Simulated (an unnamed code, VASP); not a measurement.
Two plane-wave programs on BaO

POSCAR

```
BaO
1.0
    3.3497735468      0.0000000000      0.0000000000
    0.0000000000      3.3497735468      0.0000000000
    0.0000000000      0.0000000000      3.3180521816
Ba O
1 1
Direct
    0.0000000000      0.0000000000      0.0000000000
    0.5000000000      0.5000000000      0.5000000000
```

INCAR.step1

```
PREC     = Accurate       # precision mode
ENCUT    = 520            # plane-wave cutoff, eV
EDIFF    = 1E-5           # SCF threshold, eV
ISMEAR   = 0              # smearing method
SIGMA    = 0.01           # smearing width, eV
LREAL    = False          # projectors in reciprocal space
LASPH    = True           # aspherical terms in the spheres
NELM     = 100            # most SCF steps
ALGO     = Normal         # electronic algorithm
ISIF     = 2              # what is computed and relaxed
LWAVE    = True           # write WAVECAR
GGA      = PE             # functional
NBANDS   = 15             # bands
```

INCAR.step2

```
PREC     = Accurate       # precision mode
ENCUT    = 520            # plane-wave cutoff, eV
EDIFF    = 1E-6           # SCF threshold, eV
ISMEAR   = 0              # smearing method
SIGMA    = 0.01           # smearing width, eV
LREAL    = False          # projectors in reciprocal space
LASPH    = True           # aspherical terms in the spheres
NELM     = 100            # most SCF steps
ALGO     = Normal         # electronic algorithm
ISIF     = 2              # what is computed and relaxed
LWAVE    = False          # write WAVECAR
LCHARG   = True           # write CHGCAR
GGA      = PE             # functional
LHFCALC  = True           # exact exchange
HFSCREEN = 0.2079         # screening, 1/A
PRECFOCK = Normal       
LELF     = True           # ELF
LVHAR    = True         
ISTART   = 1            
NBANDS   = 15             # bands
```

File KPOINTS:

```
regular mesh
0
Gamma
  6 6 6
```

Input for the unnamed code:

```yaml
crystal:
  lattice:
    - [3.3497735468, 0.0, 0.0]
    - [0.0, 3.3497735468, 0.0]
    - [0.0, 0.0, 3.3180521816]
  atoms:
    - { symbol: Ba, position: [0.0, 0.0, 0.0] }
    - { symbol: O, position: [0.5, 0.5, 0.5] }
kpoints:
  mp_grid: { grid: [6, 6, 6] }
  band_path:
    path: [[0.0, 0.0, 0.0], [0.0, 0.5, 0.0], [0.5, 0.5, 0.0], [0.5, 0.5, 0.5]]
    npoints: 1
hamiltonian:
  xc: hse06
scf:
  occupations: { method: fixed }
  n_extra_bands: 4
output:
  forces: true
  stress: true
  eigenvalues: true
```

Change from the starting cell: epitaxial_xy strain +0.9%.

Alike in both runs: task single point; functional HSE06; k mesh 6 × 6 × 6; no spin polarisation.

|  | VASP | unnamed code |
| --- | --- | --- |
| version | VASP 6.6.1 | unnamed code |
| potentials or method | VASP PAW PBE potentials, release 64 (Ba_sv, O) | plane waves, PAW |
| plane-wave cutoff (eV) | 520 | 420 |
| occupations | gaussian, width 0.01 eV | fixed |
| valence electrons in the cell | 16 | 16 |

|  | VASP | unnamed code | unnamed code less VASP |
| --- | --- | --- | --- |
| gap on the k mesh at the Fermi level (eV) | 3.01 | 3.15 | +0.149 |
| pressure (GPa) | 0.1 | -2.2 | -2.35 |
| largest component of the traceless stress (GPa) | 1.56 | 1.52 | -0.038 |

The unnamed code warned: «stress_exchange_threshold_loose».

Caveats: the PAW data sets were made with another functional, which shifts forces and pressure a little (VASP); spin-orbit coupling is left out, which moves the levels of the heavy elements. A k mesh can miss the band edges.

How long it took:

- unnamed code: 27 s of wall time on 4 threads (processor not recorded), started by `dft run input.yaml --threads 4 --pin off --max-ram 3686MiB --backend cpu --events-out ev --progress --plain --runs-dir out`.

Each time is that of a single run on a host shared with other jobs, which can slow it. A run may also have computed things that aren't shown. The unnamed code was a development build. These times show the scale of the cost.
